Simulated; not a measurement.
An ordered 8-atom cell of InGaN2 on the wurtzite lattice (Pmc2_1) at its r2SCAN geometry, run in a PAW code at 2 levels of theory. The calculation is spin-unpolarised, and the structure need not be a phase that has been made.

The r2SCAN input:
```yaml
crystal:
  lattice:
    - [3.344297914, 0.0, 0.0]
    - [0.0, 5.855018891, 0.0]
    - [0.0, 0.0, 5.4517910221]
  atoms:
    - { symbol: Ga, position: [0.0, 0.3393378899, 0.0008228516] }
    - { symbol: In, position: [0.5, 0.8263475377, 0.0017979105] }
    - { symbol: In, position: [0.5, 0.1736524623, 0.5017979105] }
    - { symbol: Ga, position: [0.0, 0.6606621101, 0.5008228516] }
    - { symbol: "N", position: [0.0, 0.3572248111, 0.6441404565] }
    - { symbol: "N", position: [0.5, 0.8161515208, 0.6032387814] }
    - { symbol: "N", position: [0.5, 0.1838484792, 0.1032387814] }
    - { symbol: "N", position: [0.0, 0.6427751889, 0.1441404565] }
kpoints:
  mp_grid: { grid: [8, 4, 6] }
  band_path:
    path:
      - [0.0, 0.0, 0.0]
      - [0.5, 0.0, 0.0]
      - [0.5, 0.5, 0.0]
      - [0.0, 0.5, 0.0]
      - [0.0, 0.0, 0.5]
      - [0.5, 0.0, 0.5]
      - [0.5, 0.5, 0.5]
      - [0.0, 0.5, 0.5]
    npoints: 1
hamiltonian:
  xc: r2scan
scf:
  occupations: { method: fixed }
  n_extra_bands: 6
output:
  forces: true
  stress: true
  eigenvalues: true
```

Main results, then, where recorded, the levels near the gap in eV from the Fermi energy (columns number the bands from 0), one row a point of the path (Γ, X, S, Y, Z, U, R, T):
```
Crystal: 8 atoms, lattice volume = 106.751 Å³
Symmetry: 4 space group operations
Space group: Pmc21 (ITA 26)
```
```
Basis set: ecut = 500 eV, 2715 PW (Γ)
Bands: 42, of which v1, the nominal top of the filled ones, is band 36 counted from 1 (35 counted from 0)
k-points: 60 of 192 (time reversal used)
Free energy (F): -20346.172523 eV
Fermi energy:    9.538738 eV
--- Forces (eV/Å), atoms counted from 1 ---
  atom   1  Ga      0.00000      0.00190    -0.00313
  atom   2  In      0.00000      0.00017      0.00287
  atom   3  In      0.00000    -0.00017      0.00287
  atom   4  Ga      0.00000    -0.00190    -0.00313
  atom   5  N       0.00000    -0.00019      0.00115
  atom   6  N       0.00000      0.00436    -0.00083
  atom   7  N       0.00000    -0.00436    -0.00083
  atom   8  N       0.00000      0.00019      0.00115
--- Stress (GPa, compression-positive) ---
       -0.017413       0.000000       0.000000
        0.000000      -0.003893       0.000000
        0.000000       0.000000       0.033346
  P = ⅓ Tr σ = 0.0040 GPa (0.040 kbar)
```
```tsv
band_31	band_32	band_33	band_34	band_35	band_36	band_37	band_38
-1.064	-0.563	-0.152	-0.128	0.000	0.848	3.722	4.938
-3.570	-2.039	-1.961	-1.899	-1.641	5.460	5.485	5.732
-2.526	-1.956	-1.867	-1.138	-0.864	4.505	4.693	5.075
-1.937	-0.796	-0.794	-0.414	-0.408	3.243	3.645	5.331
-1.807	-0.626	-0.626	-0.423	-0.423	3.125	3.125	4.630
-3.140	-2.006	-2.006	-1.139	-1.139	5.221	5.221	5.597
-2.016	-1.711	-1.711	-1.424	-1.424	4.004	4.004	4.392
-1.678	-1.576	-1.576	-0.825	-0.825	4.026	4.026	5.300
```

r2SCAN gives a direct gap of 0.85 eV at Γ.

Q: In the first input these blocks are replaced (the band path and keys that only write files left aside):
```yaml
kpoints:
  mp_grid: { grid: [4, 4, 4] }
hamiltonian:
  xc: hse06
```
What comes out?

A:
```
Basis set: ecut = 420 eV, 2119 PW (Γ)
Bands: 42, of which v1, the nominal top of the filled ones, is band 36 counted from 1 (35 counted from 0)
k-points: 27 of 64 (time reversal used)
Exchange kernel: α = 0.2500, screened, ω = 0.2079 Å⁻¹, Wigner–Seitz truncation, v(0) = 1033.3403 eV·Å³, q-mesh 4×4×4
hybrid outer 1: dexx = +3.744e-2 eV, tail = 9.68e-5 eV
hybrid outer 2: dexx = +2.041e-6 eV, tail = 5.02e-8 eV, Δε = 2.58e-3 eV, ΔF = 4.30e-3 eV/Å
Free energy (F): -20307.369362 eV
Fermi energy:    9.013015 eV
--- Forces (eV/Å), atoms counted from 1 ---
  atom   1  Ga      0.00000      0.00153      0.00287
  atom   2  In      0.00000    -0.02025      0.02029
  atom   3  In      0.00000      0.02025      0.02029
  atom   4  Ga      0.00000    -0.00153      0.00287
  atom   5  N       0.00000    -0.12863    -0.09189
  atom   6  N       0.00000      0.10643      0.06876
  atom   7  N       0.00000    -0.10643      0.06876
  atom   8  N       0.00000      0.12863    -0.09189
--- Stress (GPa, compression-positive) ---
       -0.477424       0.000000       0.000000
        0.000000      -0.987923       0.000000
        0.000000       0.000000      -0.976707
  P = ⅓ Tr σ = -0.8140 GPa (-8.140 kbar)
```
```tsv
band_31	band_32	band_33	band_34	band_35	band_36	band_37	band_38
-1.105	-0.615	-0.134	-0.110	0.000	1.606	4.544	5.823
-3.782	-2.138	-2.063	-1.998	-1.723	6.207	6.405	6.539
-2.665	-2.046	-1.956	-1.184	-0.894	5.371	5.426	5.837
-2.029	-0.826	-0.812	-0.450	-0.432	4.060	4.468	6.224
-1.881	-0.637	-0.637	-0.456	-0.456	3.926	3.926	5.419
-3.296	-2.090	-2.090	-1.178	-1.178	5.992	5.992	6.458
-2.100	-1.793	-1.793	-1.481	-1.481	4.733	4.733	5.151
-1.748	-1.647	-1.647	-0.889	-0.889	4.867	4.867	6.129
```
HSE06 gives a direct gap of 1.61 eV at Γ. The mean pressure at these positions is -0.8 GPa, compression counted positive. The stress of a hybrid is loosely converged here.

The hybrids run on coarser meshes, which limits their stresses and small splittings of levels.

Totals of different functionals can't be compared.

No spin-orbit coupling is included; it can move band edges with weight on the heavy atoms by tenths of an eV.

Cost: 5 timed runs behind this (inputs of 8 atoms) needed 6 to 69 s of wall time each (median 23 s), on 4 threads of Intel Xeon 6975P-C (Granite Rapids). For example: r2SCAN single point, 8.2 s; r2SCAN relaxation, 25 s; HSE06 single point, 69 s. Launch command: `dft run input.yaml --threads 4 --pin off --max-ram 6451MiB --backend cpu --events-out ev --progress --plain --runs-dir out`. The times give a sense of scale, and aren't a controlled comparison. The hosts were shared, so the times are rough. The program was a development build.
